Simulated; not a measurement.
An input:

```yaml
crystal:
  lattice:
    - [0.0, 3.2861346735, 3.2861346735]
    - [3.2861346735, 0.0, 3.2861346735]
    - [3.2861346735, 3.2861346735, 0.0]
  atoms:
    - { symbol: Sc, position: [0.125, 0.125, 0.125] }
    - { symbol: Sc, position: [0.875, 0.875, 0.875] }
hamiltonian:
  xc: pbe
  pseudopotentials:
    kind: paw_fr
    paw:
      Sc: "pseudopotentials/Sc.paw"
basis:
  ecutwfc: 420
  fft_grid_basis: typed
kpoints:
  mp_grid: { grid: [8, 8, 8], shift: [0, 0, 0] }
magnetization:
  noncollinear: true
  spin_orbit: true
scf:
  occupations: { method: fermi_dirac, width: 0.1 }
```

Terminal output

```
Engine: dft, x86_64-unknown-linux-gnu
Pseudopotentials: kind: paw_fr
Pseudopotential: Sc, paw_fr, valence charge 11, recommended cutoff 420 eV (normal) 
Functional definition: PBE
  parameter kappa = 0.804
  parameter beta = 0.06672455060314922
  exchange = pbe_x(kappa = kappa, mu = beta*pi^2/3)
  correlation = pbe_c(beta = beta)
non-collinear run that drives no moment, with spin-orbit: no starting moment large enough to seed its density (crystal.atoms[].spin), no starting occupations that ask for one, no magnetisation constraint and no magnetic field, so the semilocal B_xc is pinned to zero
Crystal: 2 atoms, lattice volume = 70.972 Å³
Basis set: ecut = 420 eV, 1411 PW (Γ)
Bands: 30, of which v1, the nominal top of the filled ones, is band 22 counted from 1 (21 counted from 0)
Symmetry: 48 space group operations + 48 with time reversal
Magnetic group: BNS 227.129 (UNI 1631), of the structure as read, at distance tolerance 4.1e-5 Å
k-points: 29 of 512
Projection manifold: j_resolved (fully-relativistic pseudo-atomic orbitals)
Non-local potential: Sc, projectors of the file, l = 0: 3, l = 1: 4, l = 2: 6, l = 3: 2
PAW form: soft (Blöchl's): semilocal exchange-correlation on the pseudo side does not see the compensation charge
PAW one-centre angular grid: Sc, 590 points (default); XC on 183 of its mesh's 2593 points in the sphere
Initial density: superposition of atomic densities (chi_scale 0.1, normalization cell)
Initial wavefunctions: pseudopotential atomic-orbital guess
Functional: x = pbe(κ = 0.804, μ = 0.2195149727645171), c = pbe(β = 0.06672455060314922)
SCF iter   1: F=—  HF=-4267.816926 eV  |F-HF|=—  |Δ(HF+E_count)|=         —  Δρ=5.03e-3  dr2=1.35e-2  dr2_m=0.00e0 (ungated)  ethr=3.10e-3  |M|=0.00e0 ∫|m|=0.00e0 μB  |m|>n=0.0e0 m-floor=0.0e0 τ_xc=0.0e0  β_m=0.30  ⟨swp⟩=7.9  Hψ=5150  notcnv=0
automatic band count: the SCF goes on with 38 bands, as 30 were too few: the levels above may hold too much charge
spin=Noncollinear: Kerker preconditioning applied to the charge; magnetization (m_x, m_y, m_z) channels mix plain (no charge-response kernel on spin).
SCF iter   2: F=—  HF=-4267.823665 eV  |F-HF|=—  |Δ(HF+E_count)|=   6.74e-3  Δρ=3.63e-3  dr2=5.51e-3  dr2_m=0.00e0 (ungated)  ethr=6.12e-5  |M|=0.00e0 ∫|m|=0.00e0 μB  |m|>n=0.0e0 m-floor=0.0e0 τ_xc=0.0e0  β_m=0.57  ⟨swp⟩=1.0  Hψ=667  notcnv=0
SCF iter   3: F=—  HF=-4267.828740 eV  |F-HF|=—  |Δ(HF+E_count)|=   5.08e-3  Δρ=1.49e-3  dr2=1.42e-3  dr2_m=0.00e0 (ungated)  ethr=2.50e-5  |M|=0.00e0 ∫|m|=0.00e0 μB  |m|>n=0.0e0 m-floor=0.0e0 τ_xc=0.0e0  β_m=0.62  ⟨swp⟩=2.0  Hψ=601  notcnv=0
SCF iter   4: F=—  HF=-4267.829268 eV  |F-HF|=—  |Δ(HF+E_count)|=   5.27e-4  Δρ=3.82e-4  dr2=8.97e-5  dr2_m=0.00e0 (ungated)  ethr=6.47e-6  |M|=0.00e0 ∫|m|=0.00e0 μB  |m|>n=0.0e0 m-floor=0.0e0 τ_xc=0.0e0  β_m=0.81  ⟨swp⟩=2.0  Hψ=636  notcnv=0
SCF iter   5: F=—  HF=-4267.829370 eV  |F-HF|=—  |Δ(HF+E_count)|=   1.03e-4  Δρ=1.71e-4  dr2=3.94e-5  dr2_m=0.00e0 (ungated)  ethr=4.08e-7  |M|=0.00e0 ∫|m|=0.00e0 μB  |m|>n=0.0e0 m-floor=0.0e0 τ_xc=0.0e0  β_m=0.91  ⟨swp⟩=2.1  Hψ=850  notcnv=0
SCF iter   6: F=—  HF=-4267.829368 eV  |F-HF|=—  |Δ(HF+E_count)|=   2.94e-6  Δρ=8.13e-5  dr2=1.10e-5  dr2_m=0.00e0 (ungated)  ethr=1.79e-7  |M|=0.00e0 ∫|m|=0.00e0 μB  |m|>n=0.0e0 m-floor=0.0e0 τ_xc=0.0e0  β_m=0.95  ⟨swp⟩=1.7  Hψ=579  notcnv=0
SCF iter   7: F=—  HF=-4267.829365 eV  |F-HF|=—  |Δ(HF+E_count)|=   2.26e-6  Δρ=3.09e-5  dr2=1.58e-6  dr2_m=0.00e0 (ungated)  ethr=5.01e-8  |M|=0.00e0 ∫|m|=0.00e0 μB  |m|>n=0.0e0 m-floor=0.0e0 τ_xc=0.0e0  β_m=0.98  ⟨swp⟩=2.0  Hψ=607  notcnv=0
SCF iter   8: F=-4267.829365 eV  HF=-4267.829365 eV  |F-HF|=4.18e-8  |Δ(HF+E_count)|=   3.69e-7  Δρ=5.87e-6  dr2=6.11e-8  dr2_m=0.00e0 (ungated)  ethr=4.55e-10  |M|=0.00e0 ∫|m|=0.00e0 μB  |m|>n=0.0e0 m-floor=0.0e0 τ_xc=0.0e0  ⟨swp⟩=1.1  Hψ=1297  notcnv=0
SCF 1 converged in 8 iterations: F = -4267.829365 eV  dr2 = 6.11e-8
SCF converged after 8 iterations
Magnetization: |M| = 0.0000 μB,  M = (+0.0000, +0.0000, +0.0000) μB
Absolute magnetization: 0.0000 μB (∫|m|)
  site 0: m = (+0.0000, +0.0000, +0.0000) μB, |m| = 0.0000 μB  (R = 1.17 Å)
  site 1: m = (+0.0000, +0.0000, +0.0000) μB, |m| = 0.0000 μB  (R = 1.17 Å)
Free energy (F): -4267.829365 eV
Harris-Foulkes:  -4267.829365 eV  (|F-HF|=4.18e-8)
Internal energy: -4267.634301 eV  (E = F + TS)
E sigma→0 (E₀):  -4267.731833 eV
Entropy (-TS):   -0.195064 eV (-97.532 meV/atom)
Fermi energy:    5.499732 eV
--- Per-component energies (eV) ---
  E_band       = -426.759163
  E_kinetic    = 519.316768
  E_local      = -2197.325601  (includes V_loc(G=0)·N_el)
  E_nonlocal   = 173.281576
  E_hartree    = 783.636503
  E_xc         = -205.144548
  E_vxc        = -253.639599  (∫ρ·V_xc dr)
  E_paw        = -1913.319106  (= ΣΔE_a)
  E_vpaw       = -235.677524  (= ΣTr[D̂ρ^β])
  E_aug_tail   = 0.000020  (compensation charges beyond the density's cutoff)
  E_ewald      = -1428.079913
  E_smearing   = -0.195064  (= −TS)
  E_closure    = 0.000000  (closes the sum)
  Σ components = -4267.829365   (vs F -4267.829365, Δ=0.00e0)
```

The run behind this (2 atoms in its input) needed 22 s of wall time on one thread (processor not recorded). The program was a development build.
